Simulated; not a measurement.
All numbers below come from DFT PBE, scalar-relativistic, plane waves, PAW. Cutoff 420 eV, Γ-centred meshes of about 0.25 Å⁻¹ or finer for metals and 0.3 Å⁻¹ for insulators (2π included), Gaussian smearing. No spin polarisation.

Temperature and zero-point effects are left out.

Two relaxed structures of Si2Sb5Se:

A.

```
CELL_PARAMETERS angstrom
-2.98133 2.98133 5.89470
2.98133 -2.98133 5.89470
2.98133 2.98133 -5.89470
ATOMIC_POSITIONS crystal
Si 0.50000 0.00000 0.50000
Si 0.00000 0.50000 0.50000
Sb 0.75000 0.25000 0.50000
Sb 0.25000 0.75000 0.50000
Sb 0.74611 0.74611 0.00000
Sb 0.25389 0.25389 0.00000
Sb 0.00000 0.00000 0.00000
Se 0.50000 0.50000 0.00000
```

B.

```
CELL_PARAMETERS angstrom
-4.20109 4.20109 3.09608
4.20109 -4.20109 3.09608
4.20109 4.20109 -3.09608
ATOMIC_POSITIONS crystal
Si 0.25000 0.75000 0.50000
Si 0.75000 0.25000 0.50000
Sb 0.17876 0.68442 0.86317
Sb 0.68442 0.82124 0.50566
Sb 0.31558 0.17876 0.49434
Sb 0.82124 0.31558 0.13683
Sb 0.50000 0.50000 0.00000
Se 0.00000 0.00000 0.00000
```

Problem. Which form is favoured at zero pressure, and by what margin per atom?

Solution. B is lower, by 61 meV/atom. A has space group I4/mmm (No. 139), 26.2 Å³/atom and no gap on its mesh; B has space group I4/m (No. 87), 27.3 Å³/atom and no gap. Counting Sb or Si atoms around Se (for each partner element, those within 1.25 times its shortest distance or 1.15 times the sum of covalent radii, where it is the nearest in units of that sum or under 1.3; a plus sign parts groups by distance over the sum of covalent radii), A has Se 2+4 and B has Se 6. A holds Sb–Sb bonds in all directions (shortest 2.98 Å); in B the shortest Sb–Sb distance is 3.11 Å, near bonding range too. The lower one is the more open, so pressure narrows the difference. Even the lower one lies +0.16 eV/atom against the reference forms of the elements (uncorrected), so neither is stable at this level. Both come from trial cells of a structure search, whose lowest cell (P3m1, 31.1 Å³/atom) lies 71 meV/atom below the lower of the two.

These runs have no spin–orbit coupling, which can matter for Sb. Cells relaxed within their symmetry can be saddle points. Some types were kept out of the candidates beforehand, so the set may lack a known form.

Cost: 3 of the runs behind this (PBE cell relaxation; inputs of 8 atoms) needed 2.3 to 5 min of wall time each, on one thread of Intel Xeon Platinum 8488C (Sapphire Rapids). Launch command: `dft run input.yaml --threads 1 --pin off --max-ram 2560MiB --backend cpu --events-out ev --progress --plain --runs-dir out`. The hosts were shared, and the program was a development build.
